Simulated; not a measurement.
The calculation used DFT PBE, scalar-relativistic, plane waves, PAW. All cells share a 420 eV cutoff and Γ-centred k meshes spaced about 0.3 Å⁻¹ or finer (0.25 for metals, 2π included). No spin polarisation in the final relaxations.

Temperature and zero-point effects are left out. All come from trial cells, and lower structures may exist.

**Question.** Which of these relaxed structures of Ge7As is the lowest in energy?
A. Space group P-3m1 (No. 164), trigonal, a = 4.037 Å, c = 27.004 Å. Around Ge on its first site lie 4 Ge at 2.48–2.49 Å; Ge on its second site is surrounded by 1 Ge at 2.49 Å and 3 As at 2.56 Å; around Ge on its third site lie 4 Ge at 2.48–2.50 Å; As has 3 Ge at 2.56 Å; 4 more sites not described.
B. Space group P-6m2 (No. 187), hexagonal, a = 8.108 Å, c = 6.861 Å. Ge on a site of symmetry m has 3 Ge at 2.49–2.50 Å and 1 As at 2.54 Å; around Ge on a second site of symmetry m lie 4 Ge at 2.49–2.52 Å; Ge on a site of symmetry 3m is surrounded by 4 Ge at 2.49–2.53 Å; around As lie 3 Ge at 2.54 Å and 1 As at 2.78 Å.
C. Space group R-3m (No. 166), trigonal, a = 8.178 Å, c = 20.426 Å. Around Ge on a site of symmetry 3m lie 4 Ge at 2.50–2.52 Å; Ge on a site of symmetry m is surrounded by 4 Ge at 2.50–2.53 Å; Ge on a second site of symmetry m has 3 Ge at 2.49–2.51 Å and 1 As at 2.53 Å; As is surrounded by 3 Ge at 2.53 Å and 1 As at 2.68 Å.

**Answer.** A. It has space group P-3m1 (No. 164); the next, C, with Ge and As ordered on diamond sites, space group R-3m (No. 166), lies 51 meV/atom higher. Counting Ge atoms around As (those within 1.25 times the shortest such distance or 1.15 times the sum of covalent radii), the lowest and the next both have As 3. The lowest holds Ge–Ge nets (shortest 2.48 Å); the next holds Ge–Ge bonds in all directions (shortest 2.49 Å).

The k mesh leaves some 4 meV/atom of noise in the energy of each metallic cell. No dispersion correction is applied, so the spacing and binding between layers, chains or molecules are poorly described (P-3m1), and this can change margins and order among such cells. Cells relaxed within their symmetry can be saddle points. Some types were kept out of the candidates beforehand, so the set may lack a known form.

Cost: 6 of the runs behind this (PBE cell relaxation; inputs of 16 atoms) took 2.4 to 24 min of wall time each (median 11 min), on one thread of Intel Xeon at 2.5 GHz (Skylake/Cascade Lake). Launch command: `dft run input.yaml --threads 1 --pin off --max-ram 2560MiB --backend cpu --events-out ev --progress --plain --runs-dir out`. The hosts were shared, so the times are rough. The program was a development build.
